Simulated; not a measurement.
Here is a calculation.

The input input:

```
crystal:
  lattice:
    - [0.0, 2.06217088, 2.06217088]
    - [2.06217088, 0.0, 2.06217088]
    - [2.06217088, 2.06217088, 0.0]
  atoms:
    - { symbol: Ni, position: [0.0, 0.0, 0.0], spin: 1.0 }
    - { symbol: O, position: [0.75, 0.75, 0.75] }
hamiltonian:
  xc: r2scanh
  pseudopotentials: { kind: paw }
magnetization:
  spin_polarized: true
kpoints:
  mp_grid: { grid: [6, 6, 6] }
scf:
  occupations: { method: fermi_dirac, width: 0.05 }
output:
  forces: true
  stress: true
  eigenvalues: true
```

(1) Predict the pressure.

(2) What does it give for the site moments?

## Answers

(1) 62.0 GPa.

(2) Ni +1.58; O +0.37 μB.

Caveat: the k mesh is coarse (spacing up to 0.44 Å⁻¹), so the values aren't converged, least of all with exact exchange; the magnetic or orbital state may not be the lowest; the pressure on the cell as given is tens of GPa; the pressure holds a Pulay correction of +0.4 GPa for the finite cutoff; a cell with one magnetic atom can't hold antiferromagnetic order, which such compounds often take; the PAW data sets come from PBE, with cores solved anew for the run's functional, which leaves a small shift of forces and pressure; the thresholds are loose for stress.

The r2SCANh single point behind this (2 atoms in its input) took 56 s of wall time on one NVIDIA H100 GPU, with 2 threads of AMD EPYC 7R13 (Zen 3). The host was shared with other jobs. The program was a development build.
